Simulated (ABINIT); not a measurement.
The system is ReS2.

```
Re S
1.0
     4.11344    0.00000    0.00000
     0.00000    4.11344    0.00000
     0.00000    0.00000    2.94188
Re S
1 2
Direct
  0.00000 0.00000 0.00000
  0.50000 0.00000 0.50000
  0.00000 0.50000 0.50000
```

The cell was built by a generator and needn't be a form met in nature.

Base run:

| Item | Value |
| --- | --- |
| Program | ABINIT 10.8.3 (patched build) |
| Functional | LDA |
| Potentials or basis | JTH PAW PBE v2.0 |
| Cutoff | 599 eV |
| k mesh | 7 × 7 × 9 |
| Occupations | fermi-dirac, width 0.05 eV |
| Spin | no spin polarisation |
| Hubbard terms | Re d U = 4 eV |

Its results: band gap on the k mesh none (metal or under the smearing width); pressure -6.9 GPa.

Question: The run is repeated on the same cell with these changes: hubbard terms from Re d U = 4 eV to Re d U = 6 eV. What comes out?

Answer: Band gap on the k mesh none (metal or under the smearing width); pressure -5.6 GPa.

Caveats: the PAW data sets were made with another functional, which shifts forces and pressure a little; U without spin polarisation on a metal has little footing.

Cost: two timed runs behind this (inputs of 3 atoms) took 6 min of wall time each, on one thread of Arm Neoverse V2. Launch command: `abinit run.abi > log 2>&1`. The hosts were shared, so the times are rough.
